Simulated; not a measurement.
**CaH₂O₂: rattling a relaxed structure**

It comes from a database structure that was distorted and then relaxed.

Level of theory: DFT PBE, scalar-relativistic, plane waves, PAW. Settings: cutoff 420 eV, Γ-centred mesh 6×6×6 on the computed 5-atom cell, Gaussian smearing of 0.02 eV; no spin polarisation.

The cell below (5 atoms, space group P-3m1 (No. 164)) is relaxed within its symmetry.

```
Ca H O
1.0
     3.62342    0.00000    0.00000
    -1.81171    3.13798    0.00000
     0.00000    0.00000    4.99669
Ca H O
1 2 2
Cartesian
  0.0000 0.0000 0.0000
  1.8117 1.0460 2.1149
  0.0000 2.0920 2.8818
  1.8117 1.0460 1.1442
  0.0000 2.0920 3.8525
```

For the test a repeat of it with 10 atoms (edges 3.62, 5.00, 6.28 Å) was strained at random (σ = 1.5 % a component), the atoms were moved at random (σ = 0.05 Å), and all was relaxed again on a coarse 4×4×2 mesh (in the run’s order of axes) with 0.10 eV smearing, with no symmetry imposed.

Weakly bound directions are ill-defined at this level, which has no dispersion term.

Problem. Is the structure stable against such a distortion?

Solution. It returns, within 1 meV/atom of the unmoved cell on that mesh and with the same symmetry when read at 0.1 Å (C2/m at 0.01 Å, so small strains and shifts remain). So it is stable against the distortions that fit this cell and that this random move excites. Modes that don't fit the cell aren't tested.

Wall time of the runs, where recorded: PBE single point (10 atoms), 3 s; PBE cell relaxation (2 runs, 5 to 10 atoms), 6.4 to 43 s each. They ran on one thread of Intel Xeon Platinum 8375C (Ice Lake). Launch command: `dft run input.yaml --threads 1 --pin off --max-ram 2560MiB --backend cpu --events-out ev --progress --plain --runs-dir out`. This isn't a like-for-like benchmark. The hosts were shared, so the times are rough. The program was a development build.
